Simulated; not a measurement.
# AlNi: the crystal squeezed far

How does AlNi (WC type) answer strong compression, and how long do frozen cores keep up with all electrons? Methods of the runs shown: LAPW, crystal datasets and norm-conserving. Companion runs by PAW are cited. Its runs: the reference run (LAPW); volume scaled by 1 (crystal datasets and norm-conserving); volume scaled by 0.94 (LAPW); volume scaled by 0.88 (LAPW and crystal datasets); volume scaled by 0.8 (LAPW); volume scaled by 0.72 (LAPW and crystal datasets); volume scaled by 0.64 (LAPW); volume scaled by 0.55 (LAPW, crystal datasets and norm-conserving).

Program: an electronic-structure code. Level of theory: DFT PBE, with the methods named in each step. These are calculated values, not measurements.

## Step 1: The system as given

Symmetry: P-6m2, No. 187, hexagonal system. The conventional cell has a = 2.759 Å, b = 2.759 Å, c = 3.818 Å, α = 90.00°, β = 90.00°, γ = 120.00°. Around Ni (site symmetry -6m2) lie 6 Al at 2.49 Å and 6 Ni at 2.76 Å. Around Al (site symmetry -6m2) lie 6 Ni at 2.49 Å and 6 Al at 2.76 Å.

Coordinates:

```
CELL_PARAMETERS angstrom
2.75942 0.00000 0.00000
-1.37971 2.38973 0.00000
0.00000 0.00000 3.81798
ATOMIC_POSITIONS crystal
Ni 0.00000 0.00000 0.00000
Al 0.33333 0.66667 0.50000
```

Whether this phase is the stable one at these pressures isn't tested.

Atoms are numbered in the order of the input: Ni1, Al2.

## Step 2: The reference volume, LAPW

Input file input.yaml:

```yaml
crystal:
  lattice:
    - [2.7594233729, 0.0, 0.0]
    - [-1.3797116865, 2.3897307407, 0.0]
    - [0.0, 0.0, 3.8179759491]
  atoms:
    - { symbol: Ni, position: [0.0, 0.0, 0.0] }
    - { symbol: Al, position: [0.3333333333, 0.6666666667, 0.5] }
kpoints:
  mp_grid: { grid: [15, 15, 13] }
  band_path:
    path:
      - [0.0, 0.0, 0.0]
      - [0.5, 0.0, 0.0]
      - [0.3333333333, 0.3333333333, 0.0]
      - [0.0, 0.0, 0.0]
      - [0.0, 0.0, 0.5]
      - [0.5, 0.0, 0.5]
      - [0.3333333333, 0.3333333333, 0.5]
      - [0.0, 0.0, 0.5]
      - [0.5, 0.0, 0.5]
    npoints: 14
scf:
  occupations: { method: fermi_dirac, width: 0.08 }
hamiltonian:
  xc: pbe
  pseudopotentials: { kind: all_electron, lapw: { basis_error: 0.001 } }
output:
  forces: true
  stress: true
  eigenvalues: true
  populations: true
  dos: { projected: true, de: 0.2, e_range: [-14, 8] }
```

Run with:

```bash
$ dft run input.yaml --threads 1 --pin off --max-ram 2048MiB --backend cpu --events-out ev --progress --plain --runs-dir out
```

## Step 3: Volume scaled by 1, crystal datasets

Input file input.yaml:

```yaml
crystal:
  lattice:
    - [2.7594233729, 0.0, 0.0]
    - [-1.3797116865, 2.3897307407, 0.0]
    - [0.0, 0.0, 3.8179759491]
  atoms:
    - { symbol: Ni, position: [0.0, 0.0, 0.0] }
    - { symbol: Al, position: [0.3333333333, 0.6666666667, 0.5] }
kpoints:
  mp_grid: { grid: [15, 15, 13] }
scf:
  occupations: { method: fermi_dirac, width: 0.08 }
hamiltonian:
  xc: pbe
  pseudopotentials: { kind: all_electron, datasets: crystal }
output:
  forces: true
  stress: true
  eigenvalues: true
```

## Step 4: Volume scaled by 1, norm-conserving

Changes to input.yaml since step 3:

```diff
@@ -14,3 +14,3 @@
   xc: pbe
-  pseudopotentials: { kind: all_electron, datasets: crystal }
+  pseudopotentials: { kind: nc }
 output:
```

## Step 5: Volume scaled by 0.94, LAPW

Input file input.yaml:

```yaml
crystal:
  lattice:
    - [2.6929117268, 0.0, 0.0]
    - [-1.3464558634, 2.3321299656, 0.0]
    - [0.0, 0.0, 3.7683695328]
  atoms:
    - { symbol: Ni, position: [0.0, 0.0, 0.0] }
    - { symbol: Al, position: [0.3333333333, 0.6666666667, 0.5] }
kpoints:
  mp_grid: { grid: [15, 15, 13] }
scf:
  occupations: { method: fermi_dirac, width: 0.08 }
hamiltonian:
  xc: pbe
  pseudopotentials: { kind: all_electron, lapw: { basis_error: 0.001 } }
output:
  forces: true
  stress: true
  eigenvalues: true
  populations: true
```

## Step 6: Volume scaled by 0.88, LAPW

Changes to input.yaml since step 5:

```diff
@@ -2,5 +2,5 @@
   lattice:
-    - [2.6929117268, 0.0, 0.0]
-    - [-1.3464558634, 2.3321299656, 0.0]
-    - [0.0, 0.0, 3.7683695328]
+    - [2.6252984938, 0.0, 0.0]
+    - [-1.3126492469, 2.2735751882, 0.0]
+    - [0.0, 0.0, 3.7118905218]
   atoms:
```

## Step 7: Volume scaled by 0.88, crystal datasets

Changes to input.yaml since step 6:

```diff
@@ -14,3 +14,3 @@
   xc: pbe
-  pseudopotentials: { kind: all_electron, lapw: { basis_error: 0.001 } }
+  pseudopotentials: { kind: all_electron, datasets: crystal }
 output:
@@ -19,2 +19 @@
   eigenvalues: true
-  populations: true
```

## Step 8: Volume scaled by 0.8, LAPW

Input file input.yaml:

```yaml
crystal:
  lattice:
    - [2.5332298721, 0.0, 0.0]
    - [-1.266614936, 2.1938414229, 0.0]
    - [0.0, 0.0, 3.6241874412]
  atoms:
    - { symbol: Ni, position: [0.0, 0.0, 0.0] }
    - { symbol: Al, position: [0.3333333333, 0.6666666667, 0.5] }
kpoints:
  mp_grid: { grid: [15, 15, 13] }
scf:
  occupations: { method: fermi_dirac, width: 0.08 }
hamiltonian:
  xc: pbe
  pseudopotentials: { kind: all_electron, lapw: { basis_error: 0.001 } }
output:
  forces: true
  stress: true
  eigenvalues: true
  populations: true
```

## Step 9: Volume scaled by 0.72, LAPW

Changes to input.yaml since step 8:

```diff
@@ -2,5 +2,5 @@
   lattice:
-    - [2.5332298721, 0.0, 0.0]
-    - [-1.266614936, 2.1938414229, 0.0]
-    - [0.0, 0.0, 3.6241874412]
+    - [2.437294571, 0.0, 0.0]
+    - [-1.2186472855, 2.110759015, 0.0]
+    - [0.0, 0.0, 3.523597714]
   atoms:
```

## Step 10: Volume scaled by 0.72, crystal datasets

Changes to input.yaml since step 9:

```diff
@@ -14,3 +14,3 @@
   xc: pbe
-  pseudopotentials: { kind: all_electron, lapw: { basis_error: 0.001 } }
+  pseudopotentials: { kind: all_electron, datasets: crystal }
 output:
@@ -19,2 +19 @@
   eigenvalues: true
-  populations: true
```

## Step 11: Volume scaled by 0.64, LAPW

Input file input.yaml:

```yaml
crystal:
  lattice:
    - [2.3365391362, 0.0, 0.0]
    - [-1.1682695681, 2.0235022489, 0.0]
    - [0.0, 0.0, 3.4080324394]
  atoms:
    - { symbol: Ni, position: [0.0, 0.0, 0.0] }
    - { symbol: Al, position: [0.3333333333, 0.6666666667, 0.5] }
kpoints:
  mp_grid: { grid: [15, 15, 13] }
scf:
  occupations: { method: fermi_dirac, width: 0.08 }
hamiltonian:
  xc: pbe
  pseudopotentials: { kind: all_electron, lapw: { basis_error: 0.001 } }
output:
  forces: true
  stress: true
  eigenvalues: true
  populations: true
```

## Step 12: Volume scaled by 0.55, LAPW

Input file input.yaml:

```yaml
crystal:
  lattice:
    - [2.2160438338, 0.0, 0.0]
    - [-1.1080219169, 1.919150256, 0.0]
    - [0.0, 0.0, 3.2559360154]
  atoms:
    - { symbol: Ni, position: [0.0, 0.0, 0.0] }
    - { symbol: Al, position: [0.3333333333, 0.6666666667, 0.5] }
kpoints:
  mp_grid: { grid: [15, 15, 13] }
  band_path:
    path:
      - [0.0, 0.0, 0.0]
      - [0.5, 0.0, 0.0]
      - [0.3333333333, 0.3333333333, 0.0]
      - [0.0, 0.0, 0.0]
      - [0.0, 0.0, 0.5]
      - [0.5, 0.0, 0.5]
      - [0.3333333333, 0.3333333333, 0.5]
      - [0.0, 0.0, 0.5]
      - [0.5, 0.0, 0.5]
    npoints: 8
scf:
  occupations: { method: fermi_dirac, width: 0.08 }
hamiltonian:
  xc: pbe
  pseudopotentials: { kind: all_electron, lapw: { basis_error: 0.001 } }
output:
  forces: true
  stress: true
  eigenvalues: true
  populations: true
  dos: { projected: true, de: 0.2, e_range: [-14, 8] }
```

## Step 13: Volume scaled by 0.55, crystal datasets

Input file input.yaml:

```yaml
crystal:
  lattice:
    - [2.2160438338, 0.0, 0.0]
    - [-1.1080219169, 1.919150256, 0.0]
    - [0.0, 0.0, 3.2559360154]
  atoms:
    - { symbol: Ni, position: [0.0, 0.0, 0.0] }
    - { symbol: Al, position: [0.3333333333, 0.6666666667, 0.5] }
kpoints:
  mp_grid: { grid: [15, 15, 13] }
scf:
  occupations: { method: fermi_dirac, width: 0.08 }
hamiltonian:
  xc: pbe
  pseudopotentials: { kind: all_electron, datasets: crystal }
output:
  forces: true
  stress: true
  eigenvalues: true
```

## Step 14: Volume scaled by 0.55, norm-conserving

Changes to input.yaml since step 13:

```diff
@@ -14,3 +14,3 @@
   xc: pbe
-  pseudopotentials: { kind: all_electron, datasets: crystal }
+  pseudopotentials: { kind: nc }
 output:
```

(Steps that only read results are left out.)

Q: Predict the outcome of this session. Wanted: LAPW pressure at 0.55 of the volume; PAW pressure at 0.55 of the volume; crystal datasets pressure at 0.55 of the volume; norm-conserving pressure at 0.55 of the volume; fitted bulk modulus at zero pressure.

As calculated:

| quantity | value |
| --- | --- |
| LAPW pressure at 0.55 of the volume | 310.2 GPa |
| PAW pressure at 0.55 of the volume | 310.8 GPa |
| PAW (cutoff 1000 eV) pressure at 0.55 of the volume | 310.7 GPa |
| crystal datasets pressure at 0.55 of the volume | 310.2 GPa |
| norm-conserving pressure at 0.55 of the volume | 309.2 GPa |
| fitted bulk modulus at zero pressure (LAPW) | 145 GPa |
| its pressure derivative | 4.22 |

What this shows: At 0.55 of the starting volume LAPW gives 310 GPa. One third-order Birch-Murnaghan curve follows these points (B₀ = 145 GPa, B′ = 4.22, misfit at most 0.58 GPa). A fit over so wide a range leans to the high pressures, so B₀ can be off by several per cent. Where LAPW's pressure is over 3 GPa, PAW's departs from it by at most 1.1 %, at 0.94 of the volume. The ions are at rest, and the electrons smeared by 0.08 eV. Spin polarisation is left out here, though a magnetic state may lie well lower.

Run times: 32 timed runs behind this (inputs of 2 atoms) took 4.5 s to 1.8 min of wall time each (median 22 s), on one thread of Arm Neoverse V1. The hosts were shared with other jobs. The program was a development build.
